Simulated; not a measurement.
Input

```yaml
crystal:
  lattice:
    - [2.506582328, 0.0, 0.0]
    - [-1.253291164, 2.1707639727, 0.0]
    - [0.0, 0.0, 4.1050009451]
  atoms:
    - { symbol: Ni, position: [0.3333333333, 0.6666666667, 0.25], spin: 0.7 }
    - { symbol: Ni, position: [0.6666666667, 0.3333333333, 0.75], spin: 0.7 }
hamiltonian:
  xc: revpbe
  pseudopotentials:
    kind: paw
    paw:
      Ni: "pseudopotentials/Ni.paw"
basis:
  ecutwfc: 420
  fft_grid_basis: typed
kpoints:
  mp_grid: { grid: [16, 16, 9], shift: [0, 0, 0] }
magnetization:
  spin_polarized: true
scf:
  occupations: { method: fermi_dirac, width: 0.05 }
  lower_state_search: "off"
output:
  stress: true
  write_density: true
  write_potential: true
  elf: true
  volumetric_format: npy
```

and its output:

```
Engine: dft, aarch64-unknown-linux-gnu
Pseudopotentials: kind: paw
Pseudopotential: Ni, paw, valence charge 18, recommended cutoff 420 eV (normal) 
Functional definition: revPBE
  parameter kappa = 1.245
  parameter beta = 0.06672455060314922
  exchange = pbe_x(kappa = kappa, mu = beta*pi^2/3)
  correlation = pbe_c(beta = beta)
Crystal: 2 atoms, lattice volume = 22.336 Å³
Basis set: ecut = 420 eV, 427 PW (Γ)
Bands: 23, of which v1, the nominal top of the filled ones, is band 18 counted from 1 (17 counted from 0)
Symmetry: 24 space group operations
Space group: P63/mmc (ITA 194), of the structure as read, at distance tolerance 2.8e-5 Å
Magnetic group: BNS 194.263 (UNI 1493), of the structure as read, at distance tolerance 2.8e-5 Å
k-points: 150 of 2304
Non-local potential: Ni, projectors of the file, l = 0: 3, l = 1: 2, l = 2: 3, l = 3: 1
PAW form: soft (Blöchl's): semilocal exchange-correlation on the pseudo side does not see the compensation charge
PAW frozen core: Ni, regenerated for the run's functional, and the local potential with it (the file was generated under x = pbe(κ = 0.804, μ = 0.2195149727645171), c = pbe(β = 0.06672455060314922))
PAW one-centre angular grid: Ni, 590 points (default); XC on 64 Gauss nodes
Initial density: superposition of atomic densities (chi_scale 0.1, normalization cell)
Starting moments: Σ|m| = 1.4 μB on 2 of 2 sites
Initial wavefunctions: pseudopotential atomic-orbital guess
Functional: x = revpbe(κ = 1.245, μ = 0.2195149727645171), c = pbe(β = 0.06672455060314922)
iter 1 solved again at ethr=6.74e-4 eV; its pass at ethr=3.10e-3 eV (dr2=2.43e-1 eV) is discarded
SCF iter   1: F=—  HF=-11686.535690 eV  |F-HF|=—  |Δ(HF+E_count)|=         —  Δρ=2.95e-2 (↑2.95e-2 ↓1.88e-2)  dr2=2.43e-1  dr2_m=1.24e-2  M=1.210 μB ∫|m|=1.266 μB  β_m=0.30  ethr=6.74e-4  ⟨swp⟩=1.0  Hψ=35006  notcnv=0
SCF iter   2: F=—  HF=-11686.536680 eV  |F-HF|=—  |Δ(HF+E_count)|=   9.90e-4  Δρ=1.56e-2 (↑1.56e-2 ↓5.67e-3)  dr2=3.32e-2  dr2_m=1.34e-2  M=1.238 μB ∫|m|=1.314 μB  β_m=0.30  ethr=6.74e-4  ⟨swp⟩=2.7  Hψ=10863  notcnv=0
SCF iter   3: F=—  HF=-11686.542036 eV  |F-HF|=—  |Δ(HF+E_count)|=   5.36e-3  Δρ=1.18e-2 (↑1.18e-2 ↓4.12e-3)  dr2=1.43e-2  dr2_m=1.02e-2  M=1.242 μB ∫|m|=1.337 μB  β_m=1.00  ethr=9.22e-5  ⟨swp⟩=2.0  Hψ=8717  notcnv=0
SCF iter   4: F=—  HF=-11686.541358 eV  |F-HF|=—  |Δ(HF+E_count)|=   6.79e-4  Δρ=3.19e-3 (↑3.19e-3 ↓2.93e-3)  dr2=3.34e-4  dr2_m=1.78e-3  M=1.238 μB ∫|m|=1.385 μB  β_m=1.00  ethr=3.97e-5  ⟨swp⟩=2.4  Hψ=12167  notcnv=0
SCF iter   5: F=—  HF=-11686.542988 eV  |F-HF|=—  |Δ(HF+E_count)|=   1.63e-3  Δρ=2.41e-3 (↑1.32e-3 ↓2.41e-3)  dr2=1.09e-4  dr2_m=6.96e-4  M=1.249 μB ∫|m|=1.412 μB  β_m=1.00  ethr=9.27e-7  ⟨swp⟩=2.3  Hψ=13120  notcnv=0
...
SCF iter  14: F=—  HF=-11686.550255 eV  |F-HF|=—  |Δ(HF+E_count)|=   3.52e-4  Δρ=8.86e-4 (↑7.97e-4 ↓8.86e-4)  dr2=1.31e-6  dr2_m=1.45e-4  M=1.320 μB ∫|m|=1.504 μB  β_m=0.61  ethr=1.23e-9  ⟨swp⟩=3.1  Hψ=17030  notcnv=0
SCF iter  15: F=—  HF=-11686.550326 eV  |F-HF|=—  |Δ(HF+E_count)|=   7.10e-5  Δρ=3.28e-4 (↑3.28e-4 ↓2.57e-4)  dr2=4.16e-5  dr2_m=2.76e-7  M=1.330 μB ∫|m|=1.517 μB  β_m=0.51  ethr=1.23e-9  ⟨swp⟩=2.5  Hψ=14494  notcnv=0
SCF iter  16: F=—  HF=-11686.550329 eV  |F-HF|=—  |Δ(HF+E_count)|=   2.91e-6  Δρ=2.50e-4 (↑8.74e-5 ↓2.50e-4)  dr2=1.36e-5  dr2_m=1.43e-6  M=1.335 μB ∫|m|=1.523 μB  β_m=0.37  ethr=1.23e-9  ⟨swp⟩=3.4  Hψ=16525  notcnv=0
SCF iter  17: F=—  HF=-11686.550327 eV  |F-HF|=—  |Δ(HF+E_count)|=   2.22e-6  Δρ=7.42e-5 (↑2.54e-5 ↓7.42e-5)  dr2=1.16e-6  dr2_m=1.38e-7  M=1.335 μB ∫|m|=1.523 μB  β_m=0.69  ethr=1.23e-9  ⟨swp⟩=2.0  Hψ=12303  notcnv=0
iter 18 met the thresholds in force, and the SCF goes on: an eigenvalue changes by 0.69 meV, over its tolerance of 0.50 meV (output.eigenvalues, Limitations)
SCF iter  18: F=-11686.550327 eV  HF=-11686.550327 eV  |F-HF|=2.50e-8  |Δ(HF+E_count)|=   1.62e-7  Δρ=1.34e-5 (↑2.87e-6 ↓1.34e-5)  dr2=2.81e-8  dr2_m=7.03e-9  M=1.335 μB ∫|m|=1.522 μB  β_m=0.74  ethr=2.78e-10  ⟨swp⟩=6.3  Hψ=42910  notcnv=0
SCF iter  19: F=-11686.550327 eV  HF=-11686.550327 eV  |F-HF|=2.00e-10  |Δ(HF+E_count)|=   1.40e-9  Δρ=1.81e-6 (↑3.60e-7 ↓1.81e-6)  dr2=3.43e-10  dr2_m=1.67e-10  M=1.335 μB ∫|m|=1.522 μB  ethr=7.80e-11  ⟨swp⟩=5.3  Hψ=37802  notcnv=0
SCF 1 converged in 19 iterations: F = -11686.550327 eV  dr2 = 3.43e-10
SCF converged after 19 iterations
an eigenvalue changed by more than its tolerance at an iteration that met the thresholds in force, so the SCF went on 1 time: the last check found none over its tolerance
Magnetization: 1.3346 μB (18.6673 up, 17.3327 down)
Absolute magnetization: 1.5240 μB (∫|ρ↑−ρ↓|, with the PAW one-centre terms)
Spin contamination: 0.0155 ħ² per cell (⟨S²⟩ above its minimum at these occupations)
Per-site moments (μB) at R_I (Å): [(0.707536377476103, 1.0339652102940131), (0.7075363774761029, 1.0339652102940131)]
Free energy (F): -11686.550327 eV
Harris-Foulkes:  -11686.550327 eV  (|F-HF|=2.00e-10)
Internal energy: -11686.511803 eV  (E = F + TS)
E sigma→0 (E₀):  -11686.531065 eV
Entropy (-TS):   -0.038523 eV (-19.262 meV/atom)
Fermi energy:    17.731006 eV
--- Per-component energies (eV) ---
  E_band       = -584.814221
  E_kinetic    = 562.818445
  E_local      = -6961.737368  (includes V_loc(G=0)·N_el)
  E_nonlocal   = 1271.729033
  E_hartree    = 2905.526605
  E_xc         = -169.052882
  E_vxc        = -217.772933  (∫ρ·V_xc dr)
  E_paw        = -3267.454902  (= ΣΔE_a)
  E_vpaw       = -1050.907532  (= ΣTr[D̂ρ^β])
  E_aug_tail   = 0.001041  (compensation charges beyond the density's cutoff)
  E_ewald      = -6028.278811
  E_core_change = -0.062964  (= ΣΔE_core)
  E_smearing   = -0.038523  (= −TS)
  E_closure    = -0.000000  (closes the sum)
  Σ components = -11686.550327   (vs F -11686.550327, Δ=0.00e0)
--- Stress (GPa, compression-positive) ---
       -0.311932      -0.000000       0.000000
        0.000000      -0.311932       0.000000
        0.000000       0.000000       0.196189
  P = ⅓ Tr σ = -0.1426 GPa (-1.426 kbar)
--- Band table (eV; the first three rows and the last of 300) ---
  k-point 0 ↑: bands = ["-86.0509", "-86.0217", "-46.4517", "-46.2984", "-46.2984", "-46.2702", "-46.2702", "-46.2563", "8.7608", "12.9406", "15.2963", "15.3883", "15.3883", "15.6461", "15.6461", "16.0348", "16.0348", "16.9472", "16.9472", "17.3216", "23.0836", "39.8586", "41.6132"]
  k-point 1 ↑: bands = ["-86.0500", "-86.0226", "-46.4459", "-46.2975", "-46.2975", "-46.2710", "-46.2710", "-46.2622", "8.8789", "12.8860", "15.2693", "15.3647", "15.3647", "15.6197", "15.6197", "16.0947", "16.0947", "16.8468", "16.9397", "16.9397", "23.8338", "39.8361", "41.3596"]
  k-point 2 ↑: bands = ["-86.0474", "-86.0251", "-46.4291", "-46.2951", "-46.2951", "-46.2793", "-46.2735", "-46.2735", "9.2284", "12.6651", "15.1953", "15.3234", "15.3234", "15.5504", "15.5504", "15.9598", "16.2402", "16.2402", "16.9105", "16.9105", "25.5986", "38.6055", "40.0355"]
  k-point 149 ↓: bands = ["-85.1285", "-85.1281", "-45.5629", "-45.5623", "-45.5269", "-45.5174", "-45.4346", "-45.4325", "14.6418", "14.6684", "14.9875", "15.0420", "15.5198", "15.5785", "16.6696", "16.8259", "17.7743", "17.8205", "22.5503", "22.9622", "24.7853", "25.4730", "26.8206"]
```

Run time: the revPBE equation of state behind this (2 atoms in its input) took 11 s of wall time on 2 threads (processor not recorded). The program was a development build.
